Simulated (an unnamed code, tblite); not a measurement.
## A script for MgZnTe$_{2}$ (GFN2-xTB)

These are simulated results from tblite 0.8.0, not measurements. The cell was built from a prototype and was relaxed with r2SCAN in plane waves (unnamed code). It may be hypothetical. All runs are without spin polarisation.

The symmetry is R-3m (No. 166, trigonal); a = 4.131 Å, c = 20.336 Å in the conventional setting, 25.04 Å³ an atom. Mg is surrounded by 6 Te at 2.97 Å; Zn is surrounded by 6 Te at 2.89 Å; Te is surrounded by 3 Zn at 2.89 Å and 3 Mg at 2.97 Å.

tblite solves periodic systems at the zone centre alone, so the script builds a cluster of 3×3×1 conventional cells (108 atoms), which folds in a coarse mesh of k points.

Input script:

```python
import json
from ase import Atoms
from ase.build import make_supercell
from ase.units import Bohr, GPa, Hartree
from tblite.interface import Calculator

atoms = Atoms(['Mg', 'Zn', 'Te', 'Te'],
              cell=[[2.0655, 1.192517, 6.778581], [-2.0655, 1.192517, 6.778581], [-0.0, -2.385034, 6.778581]],
              scaled_positions=[[1.0, 0.0, 0.0], [0.5, 0.5, 0.5], [0.246544, 0.246544, 0.246544], [0.753456, 0.753456, 0.753456]],
              pbc=True)
cluster = make_supercell(atoms, [[3, -3, 0], [0, 3, -3], [1, 1, 1]])
calc = Calculator('GFN2-xTB', cluster.numbers, cluster.positions / Bohr, lattice=cluster.cell[:] / Bohr, periodic=cluster.pbc)
calc.set('temperature', 0.02 / Hartree)
calc.set('max-iter', 150)
res = calc.singlepoint()
levels = res.get('orbital-energies') * Hartree
nv = round(res.get('orbital-occupations').sum() / 2)
cells = len(cluster) // len(atoms)
out = {'energy_per_cell': res.get('energy') * Hartree / cells, 'homo': levels[nv - 1], 'lumo': levels[nv],
       'stress': (-res.get('virial') * Hartree / cluster.get_volume() / GPa).tolist(), 'charges': res.get('charges')[:len(atoms)].tolist(), 'electrons': 2 * nv / cells}
json.dump(out, open('results.json', 'w'))
for key, value in out.items():
    print(key, value)
```

Command: `python run.py`.

The log:

```
------------------------------------------------------------
  cycle        total energy    energy error   density error
------------------------------------------------------------
      1     -169.5632413769  -1.6994468E+02   5.4135487E-01
      2     -108.8779772766   6.0685264E+01   8.3578739E-01
      3     -192.1101571718  -8.3232180E+01   1.9121953E-01
      4     -169.6218974485   2.2488260E+01   3.0324161E-01
      5     -200.2272996430  -3.0605402E+01   1.8188538E-01
      6     -197.3364746141   2.8908250E+00   1.6210795E-01
      7     -197.3692009509  -3.2726337E-02   1.4046119E-01
      8     -200.4626153331  -3.0934144E+00   1.1583746E-01
      9     -200.5505168948  -8.7901562E-02   6.7919908E-02
     10     -200.5475925617   2.9243331E-03   6.8383272E-02
     11     -199.6899667965   8.5762577E-01   9.3622732E-02
     12     -199.5235774832   1.6638931E-01   1.0145643E-01
     13     -200.1933821711  -6.6980469E-01   5.9859680E-02
     14     -200.7795595656  -5.8617739E-01   1.3982540E-02
     15     -200.7642343580   1.5325208E-02   1.4472819E-02
     16     -200.7843273244  -2.0092966E-02   8.4136260E-03
     17     -200.7909570379  -6.6297135E-03   6.1994132E-03
     18     -200.7956253829  -4.6683450E-03   3.5217803E-03
     19     -200.7977523729  -2.1269900E-03   1.5580451E-03
     20     -200.7982739808  -5.2160784E-04   9.0310414E-04
     21     -200.7983375663  -6.3585543E-05   7.5672731E-04
     22     -200.7983916464  -5.4080083E-05   8.3913079E-04
     23     -200.7984512179  -5.9571512E-05   6.7620814E-04
     24     -200.7984538744  -2.6564491E-06   1.6659115E-04
     25     -200.7984547231  -8.4874671E-07   1.7035275E-04
     26     -200.7984554510  -7.2788976E-07   1.6804616E-04
     27     -200.7984554543  -3.3390677E-09   1.6732885E-04
     28     -200.7984553656   8.8695344E-08   2.5640769E-04
     29     -200.7984554033  -3.7705263E-08   2.2721843E-04
     30     -200.7984555382  -1.3482173E-07   1.0447702E-04
     31     -200.7984555137   2.4429283E-08   1.0618646E-04
     32     -200.7984555404  -2.6666584E-08   5.4756019E-05
     33     -200.7984555531  -1.2714452E-08   3.4243001E-05
     34     -200.7984555915  -3.8341739E-08   3.5860369E-05
     35     -200.7984555967  -5.2542077E-09   5.0908010E-05
     36     -200.7984555990  -2.3329392E-09   4.9159601E-05
     37     -200.7984555548   4.4191495E-08   6.6259350E-05
     38     -200.7984555643  -9.4132702E-09   6.4837095E-05
     39     -200.7984556063  -4.2028887E-08   3.7771009E-05
     40     -200.7984555834   2.2850884E-08   4.4307428E-05
     41     -200.7984555987  -1.5278204E-08   3.8041517E-05
     42     -200.7984556215  -2.2777954E-08   1.0105603E-05
------------------------------------------------------------

energy_per_cell -202.370529222713
homo -8.67758410633602
lumo -7.826823626195088
stress [[7.607465074567648, -0.000166695887697306, 3.2170994710864833e-06], [-0.00016669588769763685, 7.607272038243359, -9.400036659469264e-07], [3.2170994713133763e-06, -9.400036659143119e-07, 6.72416729963161]]
charges [0.28195902090291247, 0.0169288135532093, -0.1494362595829236, -0.1494537330999537]
electrons 16.0
```

The cycle table is in hartree for the whole cluster, and the lines after it are in eV (the energy for one cell). The printed stress is in GPa and positive in compression, and the pressure is its mean diagonal.

GFN2-xTB gives a gap of 0.85 eV. On the same cell, plane-wave PBE (unnamed code, 8×8×8 k points and the special points) gives no gap (an overlap of 0.47 eV at the points read) and r2SCAN no gap (an overlap of 0.39 eV at the points read); on shared hosts these took about 12 and 33 core-seconds on the 4-atom cell. Spin-orbit coupling, left out in all these runs, can cut or reorder the gap by tenths of an eV, up to about 1 eV with Pb or Bi. It shows a gap where PBE has none, though the cluster may miss the k points where PBE's bands overlap. xTB was fitted to molecules, so gaps, charges and pressures of solids can be far off, and the gap also depends on the size of the cluster.

The same script was run on cells scaled at fixed shape and fractional coordinates:

```json
{"volume (Å³/atom)": "22.04", "energy (meV/atom)": "216.1", "pressure (GPa, positive in compression)": "16.38", "gap (eV)": "0.70"}
{"volume (Å³/atom)": "23.54", "energy (meV/atom)": "86.7", "pressure (GPa, positive in compression)": "11.40", "gap (eV)": "0.80"}
{"volume (Å³/atom)": "25.04", "energy (meV/atom)": "0.0", "pressure (GPa, positive in compression)": "7.31", "gap (eV)": "0.85"}
{"volume (Å³/atom)": "26.55", "energy (meV/atom)": "-52.1", "pressure (GPa, positive in compression)": "3.95", "gap (eV)": "0.88"}
{"volume (Å³/atom)": "28.05", "energy (meV/atom)": "-76.6", "pressure (GPa, positive in compression)": "1.54", "gap (eV)": "0.56"}
```

The minimum lies beyond the largest of these volumes.

xTB was fitted mostly to molecules, and a small cluster samples few k points, so gaps, pressures and kinks along a curve can be far from a solid's.

No spin-orbit coupling is included; it can move band edges with weight on the heavy atoms by tenths of an eV.
